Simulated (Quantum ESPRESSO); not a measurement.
# TePd (F-43m) in Quantum ESPRESSO: reference runs

Aim: a first look at TePd with PBE, on the cell as given and on a disturbed one.

All numbers are computed with Quantum ESPRESSO 7.5; they aren't measurements. Logs are shortened: lines on timing, memory, paths and dates and some standing lists are left out, and cuts for length are marked.

### 1 Starting point

The structure is cubic, space group F-43m (No. 216). The conventional cell has a = 6.621 Å, b = 6.621 Å, c = 6.621 Å, α = 90.00°, β = 90.00°, γ = 90.00°. Around Pd (site symmetry -43m) lie 4 Te at 2.87 Å. Around Te (site symmetry -43m) lie 4 Pd at 2.87 Å.

Measurements of this composition are mostly on another form, of space group No. 194.

### 2 Single point, PBE

File pw.in:

```
&CONTROL
  calculation = 'scf'
  prefix = 'pwscf'
  outdir = './tmp'
  pseudo_dir = './pseudo'
  tprnfor = .true.
  tstress = .true.
  disk_io = 'low'
/
&SYSTEM
  ibrav = 0
  nat = 2
  ntyp = 2
  ecutwfc = 60
  ecutrho = 440
  nbnd = 19
  occupations = 'smearing'
  smearing = 'fd'
  degauss = 0.00367493
/
&ELECTRONS
  conv_thr = 4d-10
  electron_maxstep = 120
  mixing_beta = 0.5
/
ATOMIC_SPECIES
Pd   106.4200 Pd_ONCV_PBE-1.0.oncvpsp.upf
Te   127.6000 Te_pbe_v1.uspp.F.UPF
CELL_PARAMETERS angstrom
   0.0000000000    3.3105989600    3.3105989600
   3.3105989600    0.0000000000    3.3105989600
   3.3105989600    3.3105989600    0.0000000000
ATOMIC_POSITIONS crystal
Pd     0.0000000000    0.0000000000    0.0000000000
Te     0.2500000000    0.2500000000    0.2500000000
K_POINTS automatic
7 7 7 0 0 0
```

File pp_density.in:

```
&INPUTPP
  prefix = 'pwscf'
  outdir = './tmp'
  filplot = 'density.dat'
  plot_num = 0
/
&PLOT
  nfile = 1
  filepp(1) = 'density.dat'
  iflag = 3
  output_format = 6
  fileout = 'density.cube'
/
```

File pp_potential.in:

```
&INPUTPP
  prefix = 'pwscf'
  outdir = './tmp'
  filplot = 'potential.dat'
  plot_num = 11
/
&PLOT
  nfile = 1
  filepp(1) = 'potential.dat'
  iflag = 3
  output_format = 6
  fileout = 'potential.cube'
/
```

Potentials or basis: SSSP 1.3 efficiency PBE.

The run is started by

```bash
OMP_NUM_THREADS=1 pw.x -in pw.in > pw.out
OMP_NUM_THREADS=1 pp.x -in pp_density.in > pp_density.out
OMP_NUM_THREADS=1 pp.x -in pp_potential.in > pp_potential.out
```

pw.out:

```text
This program is part of the open-source Quantum ESPRESSO suite
     for quantum simulation of materials; please cite
[... 9 lines left out ...]
     --------------------
     sticks:   dense  smooth     PW     G-vecs:    dense   smooth      PW
     Sum        2383    1285    379                76393    30731    4909

     Using Slab Decomposition

     bravais-lattice index     =            0
     lattice parameter (alat)  =       8.8475  a.u.
     unit-cell volume          =     489.7183 (a.u.)^3
     number of atoms/cell      =            2
     number of atomic types    =            2
     number of electrons       =        24.00
     number of Kohn-Sham states=           19
     kinetic-energy cutoff     =      60.0000  Ry
     charge density cutoff     =     440.0000  Ry
     scf convergence threshold =      4.0E-10
     mixing beta               =       0.5000
     number of iterations used =            8  plain     mixing
     Exchange-correlation= SLA  PW   PBE  PBE
                           (   1   4   3   4   0   0   0)

     celldm(1)=   8.847497  celldm(2)=   0.000000  celldm(3)=   0.000000
     celldm(4)=   0.000000  celldm(5)=   0.000000  celldm(6)=   0.000000

     crystal axes: (cart. coord. in units of alat)
               a(1) = (   0.000000   0.707107   0.707107 )
               a(2) = (   0.707107   0.000000   0.707107 )
               a(3) = (   0.707107   0.707107   0.000000 )

     reciprocal axes: (cart. coord. in units 2 pi/alat)
               b(1) = ( -0.707107  0.707107  0.707107 )
               b(2) = (  0.707107 -0.707107  0.707107 )
               b(3) = (  0.707107  0.707107 -0.707107 )

     PseudoPot. # 1 for Pd read from file:
     Pd_ONCV_PBE-1.0.oncvpsp.upf
     Pseudo is Norm-conserving, Zval = 18.0
     Generated using ONCVPSP code by D. R. Hamann
     Using radial grid of 1410 points,  6 beta functions with:
                l(1) =   0
                l(2) =   0
                l(3) =   1
                l(4) =   1
                l(5) =   2
                l(6) =   2

     PseudoPot. # 2 for Te read from file:
     Te_pbe_v1.uspp.F.UPF
     Pseudo is Ultrasoft + core correction, Zval =  6.0
     Generated by new atomic code, or converted to UPF format
     Using radial grid of  891 points,  5 beta functions with:
                l(1) =   0
                l(2) =   0
                l(3) =   1
                l(4) =   1
                l(5) =   2
     Q(r) pseudized with  6 coefficients,  rinner =    1.800   1.800   1.800
                                                       1.800   1.800

     atomic species   valence    mass     pseudopotential
     Pd               18.00   106.42000     Pd( 1.00)
     Te                6.00   127.60000     Te( 1.00)

     24 Sym. Ops. (no inversion) found

   Cartesian axes

     site n.     atom                  positions (alat units)
         1        Pd     tau(   1) = (   0.0000000   0.0000000   0.0000000  )
         2        Te     tau(   2) = (   0.3535534   0.3535534   0.3535534  )

     number of k points=    20  Fermi-Dirac smearing, width (Ry)=  0.0037
                       cart. coord. in units 2pi/alat
        k(    1) = (   0.0000000   0.0000000   0.0000000), wk =   0.0058309
        k(    2) = (   0.1010153   0.1010153  -0.1010153), wk =   0.0466472
        k(    3) = (   0.2020305   0.2020305  -0.2020305), wk =   0.0466472
        k(    4) = (   0.3030458   0.3030458  -0.3030458), wk =   0.0466472
        k(    5) = (   0.2020305  -0.0000000   0.0000000), wk =   0.0349854
        k(    6) = (   0.3030458   0.1010153  -0.1010153), wk =   0.1399417
[... 12 lines left out ...]
        k(   19) = (  -0.1010153  -0.5050763   0.7071068), wk =   0.1399417
        k(   20) = (   0.0000000  -0.4040610   0.6060915), wk =   0.1399417

     Dense  grid:    76393 G-vectors     FFT dimensions: (  60,  60,  60)

     Smooth grid:    30731 G-vectors     FFT dimensions: (  45,  45,  45)

     Initial potential from superposition of free atoms

     starting charge      23.9994, renormalised to      24.0000
     Starting wfcs are   14 randomized atomic wfcs +    5 random wfcs

     Self-consistent Calculation

     iteration #  1     ecut=    60.00 Ry     beta= 0.50
     Davidson diagonalization with overlap
     ethr =  1.00E-02,  avg # of iterations =  5.2

     total energy              =    -279.38365860 Ry
     estimated scf accuracy    <       0.62110159 Ry

     iteration #  2     ecut=    60.00 Ry     beta= 0.50
     Davidson diagonalization with overlap
     ethr =  2.59E-03,  avg # of iterations =  2.1

     total energy              =    -279.46156509 Ry
     estimated scf accuracy    <       1.41902284 Ry

     iteration #  3     ecut=    60.00 Ry     beta= 0.50
     Davidson diagonalization with overlap
     ethr =  2.59E-03,  avg # of iterations =  2.2

     total energy              =    -279.67555621 Ry
     estimated scf accuracy    <       0.00843472 Ry

     iteration #  4     ecut=    60.00 Ry     beta= 0.50
     Davidson diagonalization with overlap
     ethr =  3.51E-05,  avg # of iterations =  5.5

     total energy              =    -279.67760767 Ry
     estimated scf accuracy    <       0.01515625 Ry

     iteration #  5     ecut=    60.00 Ry     beta= 0.50
     Davidson diagonalization with overlap
     ethr =  3.51E-05,  avg # of iterations =  1.0

     total energy              =    -279.67874292 Ry
     estimated scf accuracy    <       0.00061104 Ry

     iteration #  6     ecut=    60.00 Ry     beta= 0.50
     Davidson diagonalization with overlap
     ethr =  2.55E-06,  avg # of iterations =  3.0

     total energy              =    -279.67876007 Ry
     estimated scf accuracy    <       0.00008838 Ry

     iteration #  7     ecut=    60.00 Ry     beta= 0.50
     Davidson diagonalization with overlap
     ethr =  3.68E-07,  avg # of iterations =  1.8

     total energy              =    -279.67876995 Ry
     estimated scf accuracy    <       0.00000263 Ry

     iteration #  8     ecut=    60.00 Ry     beta= 0.50
     Davidson diagonalization with overlap
     ethr =  1.10E-08,  avg # of iterations =  3.5

     total energy              =    -279.67877104 Ry
     estimated scf accuracy    <       0.00000042 Ry

     iteration #  9     ecut=    60.00 Ry     beta= 0.50
     Davidson diagonalization with overlap
     ethr =  1.76E-09,  avg # of iterations =  2.0

     total energy              =    -279.67877115 Ry
     estimated scf accuracy    <       0.00000012 Ry

     iteration # 10     ecut=    60.00 Ry     beta= 0.50
     Davidson diagonalization with overlap
     ethr =  5.03E-10,  avg # of iterations =  1.6

     total energy              =    -279.67877118 Ry
     estimated scf accuracy    <          8.2E-09 Ry

     iteration # 11     ecut=    60.00 Ry     beta= 0.50
     Davidson diagonalization with overlap
     ethr =  3.40E-11,  avg # of iterations =  2.1

     total energy              =    -279.67877118 Ry
     estimated scf accuracy    <          6.5E-10 Ry

     iteration # 12     ecut=    60.00 Ry     beta= 0.50
     Davidson diagonalization with overlap
     ethr =  2.71E-12,  avg # of iterations =  2.7

     End of self-consistent calculation

          k = 0.0000 0.0000 0.0000 (  3839 PWs)   bands (ev):

   -78.8932 -44.5980 -44.5980 -44.5980  -6.0229   1.8277   1.8277   1.8277
     3.1080   3.1080   6.2062   6.2062   6.2062   6.8922  10.7885  10.7885
    10.7885  13.9944  15.2078

          k = 0.1010 0.1010-0.1010 (  3819 PWs)   bands (ev):

   -78.8932 -44.5981 -44.5980 -44.5980  -5.9574   1.7577   1.8642   1.8642
     3.1020   3.1020   5.2511   6.0396   6.0396   7.6818  10.6347  11.0313
    11.0313  14.4529  14.4529

          k = 0.2020 0.2020-0.2020 (  3828 PWs)   bands (ev):

   -78.8932 -44.5983 -44.5981 -44.5981  -5.8029   1.6346   1.9420   1.9420
     3.1084   3.1084   4.1094   5.6886   5.6886   8.1314  11.2341  11.3413
    11.3413  14.2324  14.4367

          k = 0.3030 0.3030-0.3030 (  3825 PWs)   bands (ev):

   -78.8932 -44.5984 -44.5981 -44.5981  -5.6708   1.5833   1.9973   1.9973
     3.1417   3.1417   3.3613   5.4133   5.4133   8.1313  11.3399  11.3399
    12.3547  14.1632  15.5608

          k = 0.2020-0.0000 0.0000 (  3831 PWs)   bands (ev):

   -78.8932 -44.5981 -44.5980 -44.5980  -5.9356   1.7087   1.8931   1.8931
     3.0651   3.1313   5.3352   5.7717   5.7717   8.0503  10.0694  11.3868
    11.3868  13.3585  15.2959

          k = 0.3030 0.1010-0.1010 (  3842 PWs)   bands (ev):

   -78.8932 -44.5982 -44.5981 -44.5981  -5.8104   1.6061   1.9594   1.9765
     3.0466   3.1507   4.4434   5.3851   5.4670   8.6824  10.0592  11.5543
    11.8717  13.3854  15.1944

          k = 0.4041 0.2020-0.2020 (  3842 PWs)   bands (ev):

   -78.8932 -44.5984 -44.5981 -44.5981  -5.6689   1.5972   1.9928   2.0457
     3.0919   3.1647   3.5518   5.0864   5.1483   8.7844  10.7129  11.8025
    11.8825  14.4178  15.4564

          k =-0.2020-0.4041 0.4041 (  3844 PWs)   bands (ev):

   -78.8932 -44.5984 -44.5981 -44.5981  -5.6234   1.6624   1.9671   2.0517
     3.1062   3.1317   3.3238   4.8252   5.2329   8.7762  10.8315  11.6986
    12.5493  14.6872  15.3711

          k =-0.1010-0.3030 0.3030 (  3825 PWs)   bands (ev):

   -78.8932 -44.5983 -44.5981 -44.5981  -5.7130   1.6426   1.9554   1.9951
     3.0750   3.1517   3.8175   4.8710   5.5868   8.7902  11.0380  11.4036
    11.5509  14.0005  15.1946

          k =-0.0000-0.2020 0.2020 (  3829 PWs)   bands (ev):

   -78.8932 -44.5982 -44.5981 -44.5980  -5.8619   1.6794   1.9114   1.9198
     3.0688   3.1298   4.6882   5.3291   5.9527   8.3796  10.5144  11.2219
    11.3708  13.7078  14.6225

          k = 0.4041-0.0000 0.0000 (  3855 PWs)   bands (ev):

   -78.8932 -44.5983 -44.5981 -44.5981  -5.7296   1.4733   2.0809   2.0809
     3.0061   3.1843   4.4235   4.9389   4.9389   9.0802   9.2890  12.5439
    12.7817  12.7817  15.5355

          k = 0.5051 0.1010-0.1010 (  3849 PWs)   bands (ev):

   -78.8932 -44.5984 -44.5982 -44.5982  -5.6174   1.4482   2.1587   2.1771
     3.0584   3.1964   3.7624   4.5501   4.6629   9.1483   9.6842  12.1637
    13.1205  14.3498  16.0689

          k =-0.1010-0.5051 0.5051 (  3852 PWs)   bands (ev):

   -78.8932 -44.5984 -44.5982 -44.5981  -5.5601   1.6204   2.1081   2.1829
     3.0370   3.1484   3.3857   4.1940   4.7649   9.2499  10.5571  12.3567
    12.7546  14.0612  15.5645

          k = 0.0000-0.4041 0.4041 (  3845 PWs)   bands (ev):

   -78.8932 -44.5984 -44.5982 -44.5981  -5.6043   1.8130   1.8717   2.0994
     3.0643   3.0850   3.6241   4.1385   5.1706   9.3903  10.7909  11.8841
    12.1996  14.3196  14.5906

          k = 0.6061-0.0000 0.0000 (  3860 PWs)   bands (ev):

   -78.8932 -44.5985 -44.5982 -44.5982  -5.5535   1.3194   2.3061   2.3061
     3.1049   3.2274   3.6678   4.2988   4.2988   8.8295   9.2065  13.5582
    14.4868  14.4868  15.7923

          k =-0.0000-0.6061 0.6061 (  3849 PWs)   bands (ev):

   -78.8932 -44.5985 -44.5982 -44.5982  -5.5278   1.3943   2.3078   2.3144
     3.2000   3.2164   3.3332   4.0959   4.3481   9.0218   9.6000  13.3380
    14.0274  14.4603  16.1223

          k = 0.4041 0.2020 0.0000 (  3843 PWs)   bands (ev):

   -78.8932 -44.5983 -44.5982 -44.5981  -5.6907   1.5703   2.0038   2.0776
     3.0480   3.1697   3.9944   4.5907   5.2508   9.3595  10.0513  11.2193
    12.6545  13.6551  16.1137

          k =-0.2020-0.4041 0.6061 (  3848 PWs)   bands (ev):

   -78.8932 -44.5984 -44.5982 -44.5981  -5.5906   1.6969   1.9386   2.1750
     3.0704   3.1332   3.4679   4.3155   4.9219   9.5571  10.5187  11.3982
    12.9709  14.1017  15.7117

          k =-0.1010-0.5051 0.7071 (  3837 PWs)   bands (ev):

   -78.8932 -44.5984 -44.5982 -44.5982  -5.5477   1.4979   2.1408   2.3120
     3.1261   3.1767   3.5040   4.0480   4.4833   9.6052   9.7388  12.0966
    13.5690  14.6528  16.4440

          k = 0.0000-0.4041 0.6061 (  3851 PWs)   bands (ev):

   -78.8932 -44.5984 -44.5983 -44.5982  -5.5359   1.7209   1.9534   2.3168
     3.0053   3.2069   3.4679   3.8744   4.5557   9.8398  10.5712  11.7826
    12.5396  14.6193  15.8374

     the Fermi energy is     4.8799 ev

!    total energy              =    -279.67877118 Ry
     estimated scf accuracy    <          1.2E-10 Ry
     smearing contrib. (-TS)   =      -0.00172733 Ry
     internal energy E=F+TS    =    -279.67704385 Ry

     The total energy is F=E-TS. E is the sum of the following terms:
     one-electron contribution =    -198.10105698 Ry
     hartree contribution      =     103.20151046 Ry
     xc contribution           =     -39.01886748 Ry
     ewald contribution        =    -145.75862984 Ry

     convergence has been achieved in  12 iterations

     Forces acting on atoms (cartesian axes, Ry/au):

     atom    1 type  1   force =    -0.00000000    0.00000000   -0.00000000
     atom    2 type  2   force =     0.00000000   -0.00000000    0.00000000

     Total force =     0.000000     Total SCF correction =     0.000000

     Computing stress (Cartesian axis) and pressure

          total   stress  (Ry/bohr**3)                   (kbar)     P=      -87.94
  -0.00059784  -0.00000000  -0.00000000          -87.94       -0.00       -0.00
  -0.00000000  -0.00059784   0.00000000           -0.00      -87.94        0.00
  -0.00000000   0.00000000  -0.00059784           -0.00        0.00      -87.94

=------------------------------------------------------------------------------=
   JOB DONE.
=------------------------------------------------------------------------------=
```

Wall time 31 s (1 thread of Arm Neoverse V2, shared host); peak memory 0.23 GiB.

What came out:

```
Free energy            : -3805.2235 eV
Pressure               : -8.8 GPa
Band gap on the k mesh : none (metal or under the smearing width)
```

Spin-orbit coupling is left out, which matters for the levels of Te.

### 3 Single point, PBE (atoms moved at random, drawn with an rms of 0.05 Å)

Changes to pw.in since step 2:

```diff
@@ -7,3 +7,3 @@
   tstress = .true.
-  disk_io = 'low'
+  disk_io = 'nowf'
 /
@@ -33,4 +33,4 @@
 ATOMIC_POSITIONS crystal
-Pd     0.0000000000    0.0000000000    0.0000000000
-Te     0.2500000000    0.2500000000    0.2500000000
+Pd     0.0022460000   -0.0002850000    0.0013300000
+Te     0.2433370000    0.2427430000    0.2645590000
 K_POINTS automatic
```

Potentials or basis: SSSP 1.3 efficiency PBE.

The run is started by

```bash
OMP_NUM_THREADS=1 pw.x -in pw.in > pw.out
```

pw.out:

```text
This program is part of the open-source Quantum ESPRESSO suite
     for quantum simulation of materials; please cite
[... 6 lines left out ...]
     --------------------
     sticks:   dense  smooth     PW     G-vecs:    dense   smooth      PW
     Sum        2383    1285    379                76393    30731    4909

     Using Slab Decomposition

     bravais-lattice index     =            0
     lattice parameter (alat)  =       8.8475  a.u.
     unit-cell volume          =     489.7183 (a.u.)^3
     number of atoms/cell      =            2
     number of atomic types    =            2
     number of electrons       =        24.00
     number of Kohn-Sham states=           19
     kinetic-energy cutoff     =      60.0000  Ry
     charge density cutoff     =     440.0000  Ry
     scf convergence threshold =      4.0E-10
     mixing beta               =       0.5000
     number of iterations used =            8  plain     mixing
     Exchange-correlation= SLA  PW   PBE  PBE
                           (   1   4   3   4   0   0   0)

     celldm(1)=   8.847497  celldm(2)=   0.000000  celldm(3)=   0.000000
     celldm(4)=   0.000000  celldm(5)=   0.000000  celldm(6)=   0.000000

     crystal axes: (cart. coord. in units of alat)
               a(1) = (   0.000000   0.707107   0.707107 )
               a(2) = (   0.707107   0.000000   0.707107 )
               a(3) = (   0.707107   0.707107   0.000000 )

     reciprocal axes: (cart. coord. in units 2 pi/alat)
               b(1) = ( -0.707107  0.707107  0.707107 )
               b(2) = (  0.707107 -0.707107  0.707107 )
               b(3) = (  0.707107  0.707107 -0.707107 )

     PseudoPot. # 1 for Pd read from file:
     Pd_ONCV_PBE-1.0.oncvpsp.upf
[... 26 lines left out ...]

     No symmetry found

   Cartesian axes

     site n.     atom                  positions (alat units)
         1        Pd     tau(   1) = (   0.0007389   0.0025286   0.0013866  )
         2        Te     tau(   2) = (   0.3587167   0.3591367   0.3437105  )

     number of k points=   172  Fermi-Dirac smearing, width (Ry)=  0.0037

     Number of k-points >= 100: set verbosity='high' to print them.

     Dense  grid:    76393 G-vectors     FFT dimensions: (  60,  60,  60)

     Smooth grid:    30731 G-vectors     FFT dimensions: (  45,  45,  45)

     Initial potential from superposition of free atoms

     starting charge      23.9994, renormalised to      24.0000
     Starting wfcs are   14 randomized atomic wfcs +    5 random wfcs

     Self-consistent Calculation

     iteration #  1     ecut=    60.00 Ry     beta= 0.50
     Davidson diagonalization with overlap
     ethr =  1.00E-02,  avg # of iterations =  5.1

     total energy              =    -279.38349936 Ry
     estimated scf accuracy    <       0.62103076 Ry
[... 64 lines left out ...]
     iteration # 11     ecut=    60.00 Ry     beta= 0.50
     Davidson diagonalization with overlap
     ethr =  9.72E-12,  avg # of iterations =  2.2

     End of self-consistent calculation

     Number of k-points >= 100: set verbosity='high' to print the bands.

     the Fermi energy is     4.8801 ev

!    total energy              =    -279.67856299 Ry
     estimated scf accuracy    <          5.3E-11 Ry
     smearing contrib. (-TS)   =      -0.00169681 Ry
     internal energy E=F+TS    =    -279.67686618 Ry

     The total energy is F=E-TS. E is the sum of the following terms:
     one-electron contribution =    -198.12096344 Ry
     hartree contribution      =     103.21072549 Ry
     xc contribution           =     -39.01948983 Ry
     ewald contribution        =    -145.74713839 Ry

     convergence has been achieved in  11 iterations

     Forces acting on atoms (cartesian axes, Ry/au):

     atom    1 type  1   force =     0.00149268    0.00116696   -0.00339687
     atom    2 type  2   force =    -0.00149268   -0.00116696    0.00339687

     Total force =     0.005501     Total SCF correction =     0.000001

     Computing stress (Cartesian axis) and pressure

          total   stress  (Ry/bohr**3)                   (kbar)     P=      -87.57
  -0.00059518  -0.00000196  -0.00000072          -87.55       -0.29       -0.11
  -0.00000196  -0.00059514  -0.00000005           -0.29      -87.55       -0.01
  -0.00000072  -0.00000005  -0.00059552           -0.11       -0.01      -87.60

=------------------------------------------------------------------------------=
   JOB DONE.
=------------------------------------------------------------------------------=
```

Run time: 3.4 min. Hardware: 1 thread of Arm Neoverse V2, shared host; peak memory 0.39 GiB.

What came out:

```yaml
Free_energy: -3805.2207 eV
Pressure: -8.8 GPa
Largest_force: 0.100 eV/Å
Band_gap_on_the_k_mesh: none (metal or under the smearing width)
```

Forces on the atoms (eV/Å):
```
Pd   0.038  0.030 -0.087
Te  -0.038 -0.030  0.087
```

Levels at points of the mesh, in eV from the Fermi level:
```tsv
k point	band 9	band 10	band 11	band 12	band 13	band 14	band 15	band 16
(0.00, 0.00, 0.00)	-1.77	-1.77	1.29	1.32	1.36	2.02	5.91	5.91
```

Spin-orbit coupling is left out, which matters for the levels of Te.
